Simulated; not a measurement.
InAs (wurtzite): gap against strain (uniaxial along z, other directions held)

Wurtzite InAs, relaxed with r2SCAN, then strained (uniaxial along z, other directions held; changes of length per length, axes as in the cell below) with the atoms relaxed again within the symmetry that is left. The symmetry is P6_3mc (No. 186, hexagonal); conventional cell a = 4.312 Å, c = 7.079 Å, 28.50 Å³ an atom. In is surrounded by 4 As at 2.64–2.65 Å; As is surrounded by 4 In at 2.64–2.65 Å. These are computed values for a spin-unpolarised cell that may be hypothetical; none is a measurement.

```
CELL_PARAMETERS angstrom
4.31206 0.00000 0.00000
-2.15603 3.73435 0.00000
0.00000 0.00000 7.07917
ATOMIC_POSITIONS crystal
In 0.33333 0.66667 0.00023
In 0.66667 0.33333 0.50023
As 0.33333 0.66667 0.37477
As 0.66667 0.33333 0.87477
```

Gaps are the least over each mesh (HSE06 6×6×4 when unstrained) and the special points, which keep their unstrained names.

```tsv
strain (%)	gap, HSE06 (eV)	edges, HSE06
-4.0	0.617	Γ
-3.0	0.593	Γ
-2.0	0.567	Γ–M (0.02) → Γ
-1.0	0.486	Γ
0.0	0.398	Γ
+1.0	0.310	Γ
+1.5	0.266	Γ
+2.0	0.223	Γ
+3.0	0.138	Γ
```

Between zero and the nearest strains the slope of the HSE06 gap against strain is -0.087 eV per percent for negative and -0.088 for positive strain.

Spin-orbit coupling is left out, which matters wherever the heavy atoms make up the band edges.

Where an edge lies off the special points, it is a point of the mesh or the k point where a search put PBE's edge or least direct gap, reused for the other functionals, whose own edges may lie a little apart.

The meshes of the hybrids are coarse, so their gaps aren't converged to the digits shown.

Timing: 9 timed runs behind this (HSE06 single point; inputs of 4 atoms) took 61 s to 1.8 min of wall time each (median 68 s), on 2 to 4 threads of AMD EPYC 7R13 (Zen 3) or Intel Xeon Platinum 8488C (Sapphire Rapids), plus one NVIDIA H100 GPU for 7 of the runs. Launch command of the longest: `dft run input.yaml --threads 4 --pin off --max-ram 4608MiB --backend cpu --events-out ev --progress --plain --runs-dir out`. The hosts were shared, and the program was a development build.
